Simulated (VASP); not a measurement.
# Absorption of Al2O3 from time-dependent hybrids, part 2 of 5

Aim: the absorption of Al2O3 from time-dependent DFT with and without exact exchange. The cell has space group P-6m2, a computed entry that need not be the common form of this compound. It is a sheet, with more than 5 Å of empty space along c, on which tensors and screening depend. The start is a computed cell from the Materials Project.

VASP 6.6.1, plane waves and PAW; the level of theory is named at each step.

So far. Step 2 (Relaxation): At LDA, with these data sets, the largest force is down to 0.0047 eV/Å.

### 4. Empty bands, functional LDA

Level of this step: LDA; plane waves and PAW (Al, O) (VASP).

ALGO = Exact diagonalises the converged Hamiltonian in one step, and LOPTICS writes the k-derivatives of the orbitals (WAVEDER), which give the transition dipoles.

Input file INCAR:

```
SYSTEM = Al2O3
PREC = Accurate
ENCUT = 420
ISMEAR = 0
SIGMA = 0.01
LREAL = .FALSE.
GGA = CA
NBANDS = 28
ALGO = Exact
NELM = 1
LWAVE = .TRUE.
LCHARG = .FALSE.
LOPTICS = .TRUE.
NEDOS = 1000
CSHIFT = 0.1
```

Input file POSCAR:

```
Al2O3
1.0
    2.8843249483      0.0000000000      0.0000000000
   -1.4421624742      2.4978986780      0.0000000000
    0.0000000000      0.0000000000      9.3367544600
Al O
2 3
Direct
    0.0000000000      0.0000000000      0.8527330855
    0.0000000000      0.0000000000      0.1472669145
    0.3333333333      0.6666666667      0.7831730848
    0.6666666667      0.3333333333      0.0000000000
    0.3333333333      0.6666666667      0.2168269152
```

Input file KPOINTS:

```
Automatic mesh
0
Gamma
6 6 2
0 0 0
```

Potentials, in the order of the species: Al and O (PBE family, release 64).

On the command line:

```console
$ mpirun -np 4 vasp_std
```

Log:

```text
[banner, memory and clock lines left out]
running    4 mpi-ranks, on    1 nodes
 distrk:  each k-point on    4 cores,    1 groups
 distr:  one band on    1 cores,    4 groups

 POSCAR found type information on POSCAR AlO
 POSCAR found :  2 types and       5 ions
 [... a notice as in an earlier step ...]

 LDA part: xc-table for (Slater(with rela. corr.)+CA(PZ))
 , standard interpolation
 found WAVECAR, reading the header
  number of bands has changed, file:    18 present:    28
  trying to continue reading WAVECAR, but it might fail
 POSCAR, INCAR and KPOINTS ok, starting setup
 FFT: planning ... GRIDC
 FFT: planning ... GRID_SOFT
 FFT: planning ... GRID
 reading WAVECAR
 random initialization beyond band           18
 the WAVECAR file was read successfully
 initial charge from wavefunction
 entering main loop
       N       E                     dE             d eps       ncg     rms          rms(c)
DIA:   1    -0.401911775595E+02   -0.40191E+02    0.00000E+00     0   0.000E+00
   1 F= -.40191178E+02 E0= -.40191178E+02  d E =-.431585E-20
 writing wavefunctions
 optical routines
 imaginary and real dielectric function
 recalculating local potential from charge density
 direction            1
 direction            2
 direction            3
```

It took 17 s on 4 MPI ranks of Intel Xeon 6975P-C (Granite Rapids), shared host; peak memory 1.1 GiB.

Parts of OUTCAR (step 4):

```text
The static configuration has the point symmetry D_3h.

 Found     14 irreducible k-points:

   k-points           NKPTS =     14   k-points in BZ     NKDIM =     14   number of bands    NBANDS=     28

   NELECT =      24.0000    total number of electrons

 E-fermi :   0.6661

 k-point     1 :       0.0000    0.0000    0.0000
  band No.  band energies     occupation
    ...
      8      -0.7753      2.00000
      9      -0.7753      2.00000
     10      -0.0581      2.00000
     11      -0.0581      2.00000
     12       0.3343      2.00000
     13       5.4029      0.00000
     14       7.9056      0.00000
     15       8.3355      0.00000
     16       9.6750      0.00000
     17      13.3543      0.00000
    ...

 k-point     4 :       0.5000    0.0000    0.0000
  band No.  band energies     occupation
    ...
      8      -1.6502      2.00000
      9      -1.4969      2.00000
     10      -0.4855      2.00000
     11      -0.2355      2.00000
     12       0.0160      2.00000
     13       8.2383      0.00000
     14       9.4820      0.00000
     15       9.5539      0.00000
     16      11.5513      0.00000
     17      12.4285      0.00000
    ...

  Total       -3.3563868     -3.3563868     -1.3162346      0.0000000     -0.0000000     -0.0000000
  in kB      -79.9406446    -79.9406446    -31.3493786      0.0000000     -0.0000000     -0.0000000
  external PRESSURE =     -63.7435559 kB  Pullay stress =       0.0000000 kB

 POSITION                                       TOTAL-FORCE (eV/Angst)
 -----------------------------------------------------------------------------------
      0.00000      0.00000      7.96176         0.000000     -0.000000      0.001634
      0.00000      0.00000      1.37500         0.000000     -0.000000     -0.001634
     -0.00000      1.66527      7.31229         0.000000      0.000000     -0.010406
      1.44216      0.83263      0.00000        -0.000000     -0.000000      0.000000
     -0.00000      1.66527      2.02446         0.000000      0.000000      0.010406
 -----------------------------------------------------------------------------------
    total drift:                               -0.000001      0.000000     -0.000000

  FREE ENERGIE OF THE ION-ELECTRON SYSTEM (eV)
  ---------------------------------------------------
  free  energy   TOTEN  =       -40.1911775595 eV

  energy  without entropy=      -40.1911775595  energy(sigma->0) =      -40.19117756

 plasma frequency squared (from intraband transitions) (eV^2)
  --------------------------------------------------------------------------------------
       0.000      -0.000       0.000
      -0.000       0.000      -0.000
       0.000       0.000       0.000

[... 11 parts as in an earlier step ...]

[... 1 further part left out ...]
```

WAVECAR now holds 28 bands for 24 electrons. Its independent-particle dielectric tensor has xx, yy, zz = 2.7, 2.7, 2.4 on this mesh, which isn't tested for convergence in mesh or bands and lacks local fields.

### 5. Casida equation on LDA

This step: time-dependent LDA, Casida form; plane waves and PAW (Al, O) (VASP 6.6.1).

The Casida equation, in the Tamm-Dancoff approximation (ANTIRES = 0), couples the pairs by a local exchange-correlation kernel; a semilocal kernel is short-ranged.

Input file INCAR:

```
SYSTEM = Al2O3
PREC = Accurate
ENCUT = 420
ISMEAR = 0
SIGMA = 0.01
LREAL = .FALSE.
GGA = CA
NBANDS = 28
ALGO = TDHF
NBANDSO = 5
NBANDSV = 4
OMEGAMAX = 25
NEDOS = 1000
CSHIFT = 0.1
PRECFOCK = Fast
LWAVE = .FALSE.
LCHARG = .FALSE.
ANTIRES = 0
LFXC = .TRUE.
LADDER = .FALSE.
```

POSCAR is that of step 4.

KPOINTS is that of step 4.

On the command line:

```console
$ mpirun -np 4 vasp_std
```

Log:

```text
[banner, memory and clock lines left out]
running    4 mpi-ranks, on    1 nodes
 distrk:  each k-point on    4 cores,    1 groups
 distr:  one band on    1 cores,    4 groups

 POSCAR found type information on POSCAR AlO
 POSCAR found :  2 types and       5 ions
|                                                                             |
|               ----> ADVICE to this user running VASP <----                  |
|                                                                             |
|     You enforced a specific xc type in the INCAR file but a different       |
|     [... a line on the potential file left out ...]
|     I HOPE YOU KNOW WHAT YOU ARE DOING!                                     |
|                                                                             |

|                                                                             |
|           W    W    AA    RRRRR   N    N  II  N    N   GGGG   !!!           |
|           W    W   A  A   R    R  NN   N  II  NN   N  G    G  !!!           |
|           W    W  A    A  R    R  N N  N  II  N N  N  G       !!!           |
|           W WW W  AAAAAA  RRRRR   N  N N  II  N  N N  G  GGG   !            |
|           WW  WW  A    A  R   R   N   NN  II  N   NN  G    G                |
|           W    W  A    A  R    R  N    N  II  N    N   GGGG   !!!           |
|                                                                             |
|     The default for ENCUTGWSOFT is different in this version of VASP.       |
|     please manually set ENCUTGWSOFT =280 in the INCAR file.                 |
|                                                                             |

 LDA part: xc-table for (Slater(with rela. corr.)+CA(PZ))
 , standard interpolation
 found WAVECAR, reading the header
 POSCAR, INCAR and KPOINTS ok, starting setup
 FFT: planning ... GRIDC
 FFT: planning ... GRID_SOFT
 FFT: planning ... GRID
 reading WAVECAR
 the WAVECAR file was read successfully
 initial charge from wavefunction
 available memory per node:     66.38 GB, setting MAXMEM to     67975

 The Fermi energy was updated, please check that it is located mid-gap
 values below the HOMO (VB) or above the LUMO (CB) will cause erroneous energies
 E-fermi :   3.0032

 the WAVEDER file was read successfully
 responsefunction array rank=     728
 LDA part: xc-table for (Slater(with rela. corr.)+CA(PZ))
 , standard interpolation

 min. memory requirement per mpi rank     58.6 MB, per node    234.4 MB

 Doing            0  frequencies on each core in blocks of            0
 parallelization over k-points
 Using distributed matrix
 Using distributed eigensolver
 allocating two-electron 4 orbital integral table    5    4    5    4
 BSE setting up matrix
 available memory per node:     66.34 GB, setting MAXMEM to     67931
 Calculate matrix elements of the BSE Hamiltonian:
 Workload is divided into blocks of two-electron 4 orbital integrals computed in
  parallel.
 Each block/integral has dimensions  of (   5,   4,   5,   4) orbitals
 Total number of blocks/integrals:                 2628
 Number of spins:                                     1
 Number of kpoints:                                  72
 Spin channel:                                        1
  Number of blocks of unoccupied bands:               1
  Number of blocks of occupied bands:                 1
 Number of rows/columns of blocks:                   72

                                                        Time (sec)
               Integrals                 Ranks       Real         CPU
  [         1 -        288/      2628]     4         0.34        0.00
  [       289 -        576/      2628]     4         0.59        0.00
  [       577 -        864/      2628]     4         0.91        0.00
  [       865 -       1152/      2628]     4         1.22        0.00
  [      1153 -       1440/      2628]     4         1.42        0.00
  [      1441 -       1728/      2628]     4         1.59        0.00
  [      1729 -       2016/      2628]     4         1.77        0.00
  [      2017 -       2304/      2628]     4         1.96        0.00
  [      2305 -       2592/      2628]     4         2.16        0.00
  [      2593 -       2628/      2628]     4         2.21        0.00

 BSE redistributing all elements
 BSE diagonalizing matrix PDSYEVX_ZHEEVX_DESC
 BSE calculating oscillator strength
```

The job ended after 3.8 s (4 MPI ranks; peak memory 0.65 GiB; 12 s of CPU time).

From OUTCAR (step 5):

```text
   k-points           NKPTS =     14   k-points in BZ     NKDIM =     72   number of bands    NBANDS=     28

   NELECT =      24.0000    total number of electrons

 E-fermi :   3.0032

[... 7 parts as in an earlier step ...]

[... 2 further parts left out ...]
```

This step gave:

| Item | Value |
| --- | --- |
| lowest excitation | 5.084 eV |

The imaginary dielectric function has structure finer than the step of the table below, so its rows give means over 1 eV, whole bins alone (the curve runs from 0 to 25 eV). Peaks (eV: height): xx 6.9: 2.61, 8.5: 3.29, 8.8: 3.55, 9.0: 2.84, 10.1: 4.00, 10.7: 3.07, 11.9: 3.64; zz 11.0: 1.57, 14.1: 10.9, 14.5: 7.76.

From 5 filled and 4 empty bands alone, without any pair above OMEGAMAX = 25 eV, so strength is missing wherever others contribute; lines are broadened by CSHIFT, which also makes the tail under the first line. The imaginary dielectric function by photon energy; means over each step:

| photon energy (eV) | xx | zz |
| --- | --- | --- |
| 1 | 0.00255 | 0.00110 |
| 2 | 0.00572 | 0.00243 |
| 3 | 0.0108 | 0.00447 |
| 4 | 0.0232 | 0.00958 |
| 5 | 0.291 | 0.0995 |
| 6 | 0.475 | 0.332 |
| 7 | 1.18 | 0.129 |
| 8 | 1.07 | 0.476 |
| 9 | 2.20 | 0.678 |
| 10 | 2.34 | 0.956 |
| 11 | 2.50 | 0.815 |
| 12 | 2.14 | 0.343 |
| 13 | 1.12 | 0.628 |
| 14 | 0.144 | 3.93 |
| 15 | 0.0304 | 1.62 |
| 16 | 0.0301 | 0.0940 |
| 17 | 0.0112 | 0.0319 |
| 18 | 0.00765 | 0.0168 |
| 19 | 0.00567 | 0.0105 |
| 20 | 0.00437 | 0.00716 |
| 21 | 0.00347 | 0.00522 |
| 22 | 0.00283 | 0.00398 |
| 23 | 0.00234 | 0.00313 |
| 24 | 0.00197 | 0.00252 |

The lowest excitation lies at 5.084 eV, +16 meV against the direct gap of these orbitals. No second mesh in this session tests these energies, peaks and heights.

### 6. Orbitals for ground state at HSE06

This step: LDA; plane waves and PAW (Al, O) (VASP 6.6.1).

A hybrid converges faster from good orbitals, so a cheap LDA run writes WAVECAR first.

Input file INCAR:

```
SYSTEM = Al2O3
PREC = Accurate
ENCUT = 420
EDIFF = 1E-05
NELM = 100
ISMEAR = 0
SIGMA = 0.01
LREAL = .FALSE.
ALGO = Normal
GGA = CA
NBANDS = 18
LORBIT = 11
LWAVE = .TRUE.
LCHARG = .FALSE.
KPAR = 4
```

POSCAR is that of step 5.

KPOINTS is that of step 5.

On the command line:

```console
$ mpirun -np 4 vasp_std
```

Log:

```text
[... set-up lines as in an earlier step ...]
 entering main loop
       N       E                     dE             d eps       ncg     rms          rms(c)
[... 13 cycles as in an earlier step ...]
DAV:  14    -0.401911747529E+02    0.63037E-05   -0.59766E-05   664   0.764E-02
   1 F= -.40191175E+02 E0= -.40191175E+02  d E =-.263048E-15
 writing wavefunctions
```

Wall time 2.4 s (4 MPI ranks); peak memory 0.53 GiB; 7.1 s of CPU time.

Parts of OUTCAR (step 6):

```text
   NELECT =      24.0000    total number of electrons

 E-fermi :   0.6560

 k-point     1 :       0.0000    0.0000    0.0000
  band No.  band energies     occupation
    ...
      8      -0.7761      2.00000
      9      -0.7761      2.00000
     10      -0.0587      2.00000
     11      -0.0587      2.00000
     12       0.3338      2.00000
     13       5.4020      0.00000
     14       7.9025      0.00000
     15       8.3348      0.00000
     16       9.6695      0.00000
     17      13.3537      0.00000
    ...

  Total       -3.3535398     -3.3535398     -1.3149925      0.0000000     -0.0000000      0.0000000
  in kB      -79.8728364    -79.8728364    -31.3197955      0.0000000     -0.0000000      0.0000000
  external PRESSURE =     -63.6884894 kB  Pullay stress =       0.0000000 kB

 POSITION                                       TOTAL-FORCE (eV/Angst)
 -----------------------------------------------------------------------------------
      0.00000      0.00000      7.96176        -0.000000     -0.000000      0.001014
      0.00000      0.00000      1.37500        -0.000000     -0.000000     -0.001014
     -0.00000      1.66527      7.31229        -0.000000     -0.000000     -0.011700
      1.44216      0.83263      0.00000         0.000000     -0.000000      0.000000
     -0.00000      1.66527      2.02446        -0.000000      0.000000      0.011700
 -----------------------------------------------------------------------------------
    total drift:                               -0.000001      0.000000     -0.000000

  FREE ENERGIE OF THE ION-ELECTRON SYSTEM (eV)
  ---------------------------------------------------
  free  energy   TOTEN  =       -40.1911747529 eV

  energy  without entropy=      -40.1911747529  energy(sigma->0) =      -40.19117475

[... 8 parts as in an earlier step ...]

[... 9 further parts left out ...]
```

Numbers from this step:

```yaml
fermi_energy: 0.656 eV
pressure: -6.369 GPa
least_direct_gap_on_the_k_mesh: 5.068 eV
```

The run ends at a pressure of -6.37 GPa, with forces up to 0.012 eV/Å.

### 7. Ground state at HSE06

This step: HSE06; plane waves and PAW (Al, O) (VASP 6.6.1).

Many-body steps start from the orbitals of a self-consistent run, here HSE06. A small SIGMA keeps every occupation at zero or full.

Input file INCAR:

```
SYSTEM = Al2O3
PREC = Accurate
ENCUT = 420
EDIFF = 1E-08
NELM = 100
ISMEAR = 0
SIGMA = 0.01
LREAL = .FALSE.
ALGO = Normal
LHFCALC = .TRUE.
AEXX = 0.25
GGA = PE
HFSCREEN = 0.2
LASPH = .TRUE.
NBANDS = 18
PRECFOCK = Fast
LORBIT = 11
LWAVE = .TRUE.
LCHARG = .FALSE.
KPAR = 4
```

POSCAR is that of step 6.

KPOINTS is that of step 6.

The run starts from files that an earlier step left in the folder.

On the command line:

```console
$ mpirun -np 4 vasp_std
```

Log:

```text
[banner, memory and clock lines left out]
running    4 mpi-ranks, on    1 nodes
 distrk:  each k-point on    1 cores,    4 groups
 distr:  one band on    1 cores,    1 groups

 POSCAR found type information on POSCAR AlO
 POSCAR found :  2 types and       5 ions
 LDA part: xc-table for (Slater+PW92), standard interpolation
 found WAVECAR, reading the header
 POSCAR, INCAR and KPOINTS ok, starting setup
 FFT: planning ... GRIDC
 FFT: planning ... GRID_SOFT
 FFT: planning ... GRID
 reading WAVECAR
 the WAVECAR file was read successfully
 initial charge from wavefunction
 entering main loop
       N       E                     dE             d eps       ncg     rms          rms(c)
DAV:   1    -0.441067038178E+02   -0.44107E+02   -0.20584E+00   650   0.113E+01    0.102E+01
DAV:   2    -0.440981778713E+02    0.85259E-02   -0.11509E-01   600   0.276E+00    0.802E+00
DAV:   3    -0.440902391543E+02    0.79387E-02   -0.34528E-02   672   0.129E+00    0.553E+00
DAV:   4    -0.440900245338E+02    0.21462E-03   -0.19988E-03   634   0.303E-01    0.341E+00
DAV:   5    -0.440894351020E+02    0.58943E-03   -0.33023E-04   626   0.167E-01    0.203E+00
DAV:   6    -0.440892708577E+02    0.16424E-03   -0.14043E-04   626   0.108E-01    0.118E+00
DAV:   7    -0.440892134616E+02    0.57396E-04   -0.15988E-05   654   0.384E-02    0.685E-01
DAV:   8    -0.440891913979E+02    0.22064E-04   -0.75037E-06   646   0.211E-02    0.395E-01
DAV:   9    -0.440891833335E+02    0.80644E-05   -0.28100E-06   654   0.131E-02    0.227E-01
DAV:  10    -0.440891800054E+02    0.33280E-05   -0.10762E-06   632   0.893E-03    0.130E-01
DAV:  11    -0.440891784225E+02    0.15830E-05   -0.56126E-07   656   0.651E-03    0.744E-02
DAV:  12    -0.440891776297E+02    0.79282E-06   -0.29156E-07   624   0.449E-03    0.422E-02
DAV:  13    -0.440891771595E+02    0.47020E-06   -0.15682E-07   640   0.313E-03    0.238E-02
DAV:  14    -0.440891768625E+02    0.29696E-06   -0.89750E-08   616   0.231E-03    0.134E-02
DAV:  15    -0.440891766792E+02    0.18330E-06   -0.53245E-08   632   0.176E-03    0.754E-03
DAV:  16    -0.440891765602E+02    0.11897E-06   -0.32228E-08   560   0.137E-03    0.431E-03
DAV:  17    -0.440891764811E+02    0.79150E-07   -0.20632E-08   528   0.109E-03    0.244E-03
DAV:  18    -0.440891764287E+02    0.52410E-07   -0.12912E-08   488   0.860E-04    0.137E-03
DAV:  19    -0.440891763936E+02    0.35052E-07   -0.79729E-09   512   0.671E-04    0.762E-04
DAV:  20    -0.440891763698E+02    0.23781E-07   -0.49236E-09   480   0.525E-04    0.434E-04
DAV:  21    -0.440891763538E+02    0.16045E-07   -0.31217E-09   508   0.418E-04    0.262E-04
DAV:  22    -0.440891763429E+02    0.10943E-07   -0.19717E-09   476   0.332E-04    0.176E-04
DAV:  23    -0.440891763354E+02    0.74665E-08   -0.12520E-09   482   0.265E-04
   1 F= -.44089176E+02 E0= -.44089176E+02  d E =-.449662E-20
 writing wavefunctions
```

Wall time 2.1 min (4 MPI ranks); peak memory 1 GiB.

From OUTCAR (step 7):

```text
   k-points           NKPTS =     14   k-points in BZ     NKDIM =     72   number of bands    NBANDS=     18

   NELECT =      24.0000    total number of electrons

  exchange ACFDT corr.  =         0.00000000  see jH, gK, PRB 81, 115126

 E-fermi :  -0.2872

 k-point     1 :       0.0000    0.0000    0.0000
  band No.  band energies     occupation
    ...
      8      -1.7897      2.00000
      9      -1.7897      2.00000
     10      -0.9562      2.00000
     11      -0.9562      2.00000
     12      -0.5951      2.00000
     13       6.2227      0.00000
     14       8.6299      0.00000
     15       9.3876      0.00000
     16      10.4550      0.00000
     17      14.4230      0.00000
    ...

 POSITION                                       TOTAL-FORCE (eV/Angst)
 -----------------------------------------------------------------------------------
      0.00000      0.00000      7.96176        -0.000000      0.000000     -0.126325
      0.00000      0.00000      1.37500        -0.000000      0.000000      0.126325
     -0.00000      1.66527      7.31229         0.000000     -0.000000     -0.063735
      1.44216      0.83263      0.00000         0.000000     -0.000000      0.000000
     -0.00000      1.66527      2.02446         0.000000     -0.000000      0.063735
 -----------------------------------------------------------------------------------
    total drift:                                0.000001     -0.000002     -0.000001

  FREE ENERGIE OF THE ION-ELECTRON SYSTEM (eV)
  ---------------------------------------------------
  free  energy   TOTEN  =       -44.0891763354 eV

  energy  without entropy=      -44.0891763354  energy(sigma->0) =      -44.08917634

[... 7 parts as in an earlier step ...]

[... 9 further parts left out ...]
```

The PAW data sets were made with PBE, which is usual practice but a small mismatch for other functionals.

Numbers from this step:

```
free energy (TOTEN)            : -44.09 eV
Fermi energy                   : -0.2872 eV
gap on the k-mesh              : 6.572 eV
least direct gap on the k-mesh : 6.818 eV
```

[end of part 2 of 5]

[Lines on the potential files, build, host, timing and source positions are cut from VASP's logs without a mark.]

[Logs are printed without paths, hosts, clocks, repeated set-up lines and the standing remarks that a program may print on its own settings, such as how far it seeks lower states.]

[Hosts, paths, dates, database ids (printed as entryN), source tags and the programs' standing remarks are cut or masked in the printed files.]

[Pressures printed for these runs are not shown converged in the cutoff: they can be off by several GPa and have the wrong sign.]

[In band tables of VASP the shares of atoms and orbitals are scaled to a sum of 1 inside the atoms' spheres.]
